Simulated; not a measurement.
Below is a relaxed structure of HfSn₃Se₈. The cell was found from a structure generator's guess, not taken from experiment.

Computed with DFT PBE, scalar-relativistic, plane waves, PAW. Cutoff 420 eV, Γ-centred mesh, Gaussian smearing, no spin polarisation.

```xyz
12
Lattice="3.8465 0.0000 0.0000 -1.9232 3.3311 0.0000 0.0000 0.0000 27.9983" Properties=species:S:1:pos:R:3 pbc="T T T"
Hf    0.0000    0.0000    0.0000
Sn    0.0000    0.0000   20.9985
Sn    0.0000    0.0000    6.9998
Sn    0.0000    0.0000   13.9991
Se    1.9232    1.1104   26.4545
Se    1.9232    1.1104    5.3965
Se    1.9232    1.1104   12.3958
Se    1.9232    1.1104   19.3951
Se    0.0000    2.2208   22.6018
Se    0.0000    2.2208    1.5438
Se    0.0000    2.2208    8.6032
Se    0.0000    2.2208   15.6025
```

The zero of energy is the elements' standard structures at the same level; no fitted shifts are applied. The references include grey tin.

Problem. What space group does it have?

Solution. P-3m1 (No. 164), with Hf and Sn ordered on cadmium iodide sites. Conventional cell: a = 3.846 Å, c = 27.998 Å. Hf is surrounded by 6 Se at 2.70 Å; around Sn on a site of symmetry 3m lie 6 Se at 2.74 Å; around Sn on a site of symmetry -3m lie 6 Se at 2.74 Å; around Se on its first site lie 3 Hf at 2.70 Å; 3 more sites not described.

Problem. How far does it lie from the elements in energy?

Solution. −0.590 eV/atom. Whether it is stable depends on the other phases of the system, which aren't compared here.

Problem. Is it a metal?

Solution. No, the gap on the 12×12×2 mesh is 0.45 eV.

The last run used a 12×12×2 mesh (in the run's order of axes) for its 12-atom cell and Gaussian smearing of 0.02 eV. Weakly bound directions are ill-defined at this level, which has no dispersion term. Spin–orbit coupling, which can matter for Hf, is left out. Kohn–Sham gaps at this level usually fall short of measured ones. The reference form of Se is held partly by dispersion forces, which this level lacks. Symmetry constrained the relaxation, so the result can be a saddle point.

Wall time of the runs with 12 atoms in the input, where recorded: PBE single point, 7.8 s; PBE cell relaxation (2 runs), 1.8 to 8.3 min each. They ran on one thread of Intel Xeon 6975P-C (Granite Rapids). Launch command: `dft run input.yaml --threads 1 --pin off --max-ram 2560MiB --backend cpu --events-out ev --progress --plain --runs-dir out`. The times give a sense of scale, and aren't a controlled comparison. The hosts were shared, so the times are rough. The program was a development build.
